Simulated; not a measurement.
# SrF2: LAPW beside PAW

Program: an electronic-structure code. Level of theory: DFT r²SCAN, scalar-relativistic. These are calculated values, not measurements.

## 1. Starting point

Symmetry: Fm-3m, No. 225, cubic system. The conventional cell has a = 5.799 Å, b = 5.799 Å, c = 5.799 Å, α = 90.00°, β = 90.00°, γ = 90.00°. Sr (site symmetry m-3m) has 8 F at 2.51 Å as nearest neighbours. F (site symmetry -43m) is surrounded by 4 Sr at 2.51 Å.

Structure file:

```
CELL_PARAMETERS angstrom
0.00000 2.89929 2.89929
2.89929 0.00000 2.89929
2.89929 2.89929 0.00000
ATOMIC_POSITIONS crystal
Sr 0.00000 0.00000 0.00000
F 0.75000 0.75000 0.75000
F 0.25000 0.25000 0.25000
```

Structure from a Materials Project entry, not relaxed further.

Atoms are numbered in the order of the input: Sr1, F2, F3.

## 2. LAPW, all electrons

Contents of input.yaml:

```yaml
crystal:
  lattice:
    - [0.0, 2.8992853027, 2.8992853027]
    - [2.8992853027, 0.0, 2.8992853027]
    - [2.8992853027, 2.8992853027, 0.0]
  atoms:
    - { symbol: Sr, position: [0.0, 0.0, 0.0] }
    - { symbol: F, position: [0.75, 0.75, 0.75] }
    - { symbol: F, position: [0.25, 0.25, 0.25] }
kpoints:
  mp_grid: { grid: [7, 7, 7] }
  band_path:
    path:
      - [0.0, 0.0, 0.0]
      - [0.5, 0.0, 0.5]
      - [0.625, 0.25, 0.625]
      - [0.375, 0.375, 0.75]
      - [0.0, 0.0, 0.0]
      - [0.5, 0.5, 0.5]
      - [0.5, 0.25, 0.75]
      - [0.5, 0.0, 0.5]
    npoints: 14
scf:
  occupations: { method: fermi_dirac, width: 0.03 }
hamiltonian:
  xc: r2scan
  pseudopotentials: { kind: all_electron, lapw: { basis_error: 0.001 } }
output:
  forces: true
  stress: true
  eigenvalues: true
  populations: true
  dos: { projected: true, de: 0.2, e_range: [-14, 8] }
```

Started as:

```sh
> dft run input.yaml --threads 1 --pin off --max-ram 4096MiB --backend cpu --events-out ev --progress --plain --runs-dir out
```

**Question.** How long does this run take on 1 thread of Arm Neoverse V2, shared host, and how much memory does it need?

About 15 s, with a peak of 0.35 GiB.
